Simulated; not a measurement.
The calculation used DFT PBE, scalar-relativistic, plane waves, PAW. Settings: cutoff 420 eV, Γ-centred meshes spaced at most about 0.3 Å⁻¹, and about 0.25 Å⁻¹ or finer for metals (2π included), Gaussian smearing. No spin polarisation.

Each guess is relaxed in cell and atoms at zero pressure, on a coarse mesh first where it starts far from rest and then on a converged one. The steps can't lower the symmetry of the start, but it can rise. Energies are static (0 K, no zero-point motion).

Two unrelaxed guesses for ScTeAs3:

A.

```
Sc Te As
1.0
     0.00000    5.02932    5.02932
     5.02932    0.00000    5.02932
     5.02932    5.02932    0.00000
Sc Te As
2 2 6
Direct
  0.50000 0.50000 0.50000
  0.00000 0.00000 0.00000
  0.75000 0.75000 0.75000
  0.25000 0.25000 0.25000
  0.76670 0.23330 0.23330
  0.23330 0.23330 0.76670
  0.23330 0.76670 0.76670
  0.23330 0.76670 0.23330
  0.76670 0.23330 0.76670
  0.76670 0.76670 0.23330
```

B.

```
Sc Te As
1.0
     4.53575    0.00000    0.00000
    -2.26788    3.92808    0.00000
     0.00000    0.00000   12.96634
Sc Te As
2 2 6
Direct
  0.00000 0.00000 0.00000
  0.00000 0.00000 0.50000
  0.33333 0.66667 0.25000
  0.66667 0.33333 0.75000
  0.00000 0.00000 0.25000
  0.00000 0.00000 0.75000
  0.33333 0.66667 0.07700
  0.66667 0.33333 0.57700
  0.33333 0.66667 0.42300
  0.66667 0.33333 0.92300
```

Question: Do they relax into the same structure? If not, which is lower?

Answer: No. B ends lower, by 0.43 eV/atom. A: Fm-3m at 25.4 Å³/atom → Pm-3m (cubic perovskite type) at 26.9 Å³/atom; B: P6_3/mmc at 23.1 Å³/atom → P6_3/mmc at 24.0 Å³/atom. Counting As atoms around Sc and Te (those within 1.25 times the shortest such distance or 1.15 times the sum of covalent radii, 1.27 where that leaves under three; the shortest distance is added where it exceeds 1.18 times the sum of covalent radii), the end of A has Sc 6, Te 12 from 3.6 Å and the end of B has Sc 8, Te 5. End of A. Conventional cell: a = 5.121 Å. Around Sc lie 6 As at 2.56 Å; Te is surrounded by 12 As at 3.62 Å (long against covalent radii, as for large ions); As is surrounded by 2 Sc at 2.56 Å, 4 Te at 3.62 Å and 8 As at 3.62 Å. End of B. Conventional cell: a = 4.989 Å, c = 11.154 Å. Around Sc lie 8 As at 2.79–2.88 Å; around Te lie 5 As at 2.88–2.93 Å; As on a site of symmetry -6m2 is surrounded by 2 Sc at 2.79 Å and 3 Te at 2.88 Å; 1 more site not described.

Ends held by symmetry can be saddle points. Neither end is the lowest form computed: that has space group P3m1 (No. 156) and lies 56 meV/atom below the better end. These runs have no spin–orbit coupling, which can matter for Te. Some types were kept out of the candidates beforehand, so the set may lack a known form.
